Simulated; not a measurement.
**Structures of Si$_{3}$Sn: which is lowest?**

Plane-wave DFT with scalar-relativistic PAW potentials, cutoff 420 eV, Γ-centred meshes chosen by cell and gap, Gaussian smearing with energies taken to zero width. Every cell was relaxed (cell and atoms) in a run of its own, within the symmetry of its start. Functional: PBE.

Relaxed structures (starts from databases or built by putting these elements on another compound's sites):
A. Pm-3n, 8 atoms in the computed cell, a = 5.320 Å; sites (symmetry × multiplicity) Si -4m.2 × 6, Sn m-3. × 2; start: built
B. P4/nmm, 8 atoms in the computed cell, a = 5.024 Å, c = 6.569 Å; sites (symmetry × multiplicity) Si 2mm. × 4 + 4mm × 2, Sn 4mm × 2; start: built

Q: Rank them by energy. Could pressure change the order?

A:
```csv
structure,group,E − E(lowest) (meV/atom),V (Å³/atom),gap on mesh (eV)
B,P4/nmm,0.0,20.72,0.00
A,Pm-3n,325,18.82,0.00
```

B is lowest, 325 meV/atom under A. A is denser by 1.90 Å³/atom, so pressure favours it: ΔE/ΔV, with ΔE in eV and 1 eV/Å³ = 160.2 GPa, gives about 27 GPa for equal enthalpy if both cells were rigid; at such pressures compression changes ΔV much, so this is a scale only. Other structures may lie lower than all of these, and vibrations aren't counted.

Cost: of two timed runs behind this (PBE cell relaxation; inputs of 8 atoms), the shorter took 28 s of wall time and the longer 59 s, on one thread of Intel Xeon 6975P-C (Granite Rapids). Launch command: `dft run input.yaml --threads 1 --pin off --max-ram 2560MiB --backend cpu --events-out ev --progress --plain --runs-dir out`. The hosts were shared, so the times are rough. The program was a development build.
